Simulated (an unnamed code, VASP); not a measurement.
**AgI in VASP and in the unnamed code**

```
Ag I
1.0
     0.00000    5.85700    5.85700
     5.85700    0.00000    5.85700
     5.85700    5.85700    0.00000
Ag I
8 8
Direct
  0.25000 0.25000 0.25000
  0.25000 0.25000 0.75000
  0.25000 0.75000 0.25000
  0.25000 0.75000 0.75000
  0.75000 0.25000 0.25000
  0.75000 0.25000 0.75000
  0.75000 0.75000 0.25000
  0.75000 0.75000 0.75000
  0.00000 0.00000 0.00000
  0.00000 0.00000 0.50000
  0.00000 0.50000 0.00000
  0.00000 0.50000 0.50000
  0.50000 0.00000 0.00000
  0.50000 0.00000 0.50000
  0.50000 0.50000 0.00000
  0.50000 0.50000 0.50000
```

Alike in both runs: task electric field gradients; functional PBE; k mesh 3 × 3 × 3; occupations fermi-dirac, width 0.02 eV; no spin polarisation.

```csv
,VASP,unnamed code
version,VASP 6.6.1,unnamed code
potentials or method,"VASP PAW PBE potentials, release 64 (Ag, I)","plane-wave PAW, scalar-relativistic"
plane-wave cutoff (eV),520,420
valence electrons in the cell,144,288
```

|  | VASP | unnamed code | unnamed code less VASP |
| --- | --- | --- | --- |
| Vzz of the field gradient on the site that differs most (V/Å²) | 0.0 | 0.0 | 0.00 |

The two sets of potentials don't hold the same shells in valence. The unnamed code warned: «gradients_without_spin_orbit».

How long it took:

- unnamed code: 143 s of wall time on 1 thread of an Arm Neoverse V2, started by `dft run input.yaml --threads 1 --pin off --max-ram 3072MiB --backend cpu --events-out ev --progress --plain --runs-dir out`.

Each time is that of a single run on a host shared with other jobs, which can slow it. A time includes anything else that the run computed. The unnamed code was a development build. These times show the scale of the cost.
